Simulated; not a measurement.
Molecular dynamics on a 2×2×2 supercell (16 atoms) of ScBi (rocksalt), relaxed with r2SCAN. Forces come from PBEsol in a PAW code: a Nosé-Hoover thermostat at fixed volume, 800 K, steps of 2 fs. Spin polarisation is off, nuclei are classical, and the run is far too short for thermal averages.

```yaml
crystal:
  lattice:
    - [0.0, 6.0138119108, 6.0138119108]
    - [6.0138119108, 0.0, 6.0138119108]
    - [6.0138119108, 6.0138119108, 0.0]
  atoms:
    - { symbol: Sc, position: [0.0, 0.0, 0.0] }
    - { symbol: Bi, position: [0.25, 0.25, 0.25] }
    - { symbol: Sc, position: [0.0, 0.0, 0.5] }
    - { symbol: Bi, position: [0.25, 0.25, 0.75] }
    - { symbol: Sc, position: [0.0, 0.5, 0.0] }
    - { symbol: Bi, position: [0.25, 0.75, 0.25] }
    - { symbol: Sc, position: [0.0, 0.5, 0.5] }
    - { symbol: Bi, position: [0.25, 0.75, 0.75] }
    - { symbol: Sc, position: [0.5, 0.0, 0.0] }
    - { symbol: Bi, position: [0.75, 0.25, 0.25] }
    - { symbol: Sc, position: [0.5, 0.0, 0.5] }
    - { symbol: Bi, position: [0.75, 0.25, 0.75] }
    - { symbol: Sc, position: [0.5, 0.5, 0.0] }
    - { symbol: Bi, position: [0.75, 0.75, 0.25] }
    - { symbol: Sc, position: [0.5, 0.5, 0.5] }
    - { symbol: Bi, position: [0.75, 0.75, 0.75] }
kpoints:
  mp_grid: { grid: [2, 2, 2] }
hamiltonian:
  xc: pbesol
scf:
  occupations: { method: fermi_dirac, width: 0.069 }
md:
  ensemble: nvt_nose_hoover
  temperature: 800
  timestep: 2.0
  n_steps: 20
  initial_velocities: maxwell_boltzmann
  seed: 9793
```

Run as `dft run input.yaml --threads 4 --pin off --max-ram 3686MiB --backend cpu --events-out ev --progress --plain --runs-dir out`. It took 110 s on 4 threads of Arm Neoverse V1 (shared host); peak host memory 1.8 GiB.

```
step  t (fs)  T (K)  free energy F from step 0 (meV/atom)  kinetic energy (meV/atom)  largest force (eV/Å)
   0       0    800                                   0.0                       96.9                  0.00
   1       2    798                                   0.2                       96.7                  0.08
   2       4    793                                   0.8                       96.1                  0.17
   3       6    785                                   1.9                       95.1                  0.25
   4       8    773                                   3.3                       93.6                  0.34
   5      10    758                                   5.1                       91.9                  0.42
   6      12    740                                   7.3                       89.7                  0.50
   7      14    720                                   9.7                       87.3                  0.59
   8      16    697                                  12.5                       84.5                  0.67
   9      18    673                                  15.5                       81.5                  0.75
  10      20    647                                  18.7                       78.4                  0.83
  11      22    619                                  22.1                       75.0                  0.91
  12      24    591                                  25.6                       71.6                  0.98
  13      26    562                                  29.2                       68.1                  1.05
  14      28    533                                  32.7                       64.6                  1.12
  15      30    505                                  36.3                       61.2                  1.18
  16      32    478                                  39.7                       57.9                  1.23
  17      34    452                                  43.0                       54.7                  1.28
  18      36    427                                  46.0                       51.8                  1.32
  19      38    405                                  48.9                       49.1                  1.35
  20      40    386                                  51.4                       46.7                  1.38
```

The temperature goes from 800 K to 386 K in 40 fs. The thermostat hasn't had time to restore it. The atoms start on their lattice sites with kinetic energy alone, so much of it first passes into potential energy. By the last step the atoms have moved 0.17 Å in the root mean square, the drift of the whole cell taken out, 0.34 Å at most.

Positions (Å) and forces (eV/Å) at step 20:
```
Sc  -0.004  -0.066   0.129     0.171   0.200  -0.925
Bi   2.981   3.043   3.043    -0.051   0.020   0.477
Sc   2.862   2.898   0.105     0.492   0.343  -0.036
Bi   6.023   6.073   2.921    -0.269   0.120   1.155
Sc   2.955   0.154   2.913     0.259  -0.498   0.056
Bi   6.020   2.914   6.015    -0.515   0.528  -0.167
Sc   6.011   3.136   2.840    -0.057  -0.222   0.726
Bi   9.072   6.004   5.929    -0.236  -0.546   0.191
Sc  -0.142   3.130   3.003     0.602  -0.258  -0.104
Bi   3.025   5.976   5.946     0.104  -0.343   0.380
Sc   2.905   5.968   3.051     0.578  -0.007  -0.400
Bi   6.002   9.039   6.007    -0.058  -0.068  -0.393
Sc   3.025   2.805   6.306     0.087   0.787  -0.662
Bi   6.046   6.096   8.936    -0.603  -0.025   1.209
Sc   6.098   6.116   6.184    -0.182  -0.509  -1.268
Bi   9.016   8.949   9.210    -0.322   0.479  -0.239
```
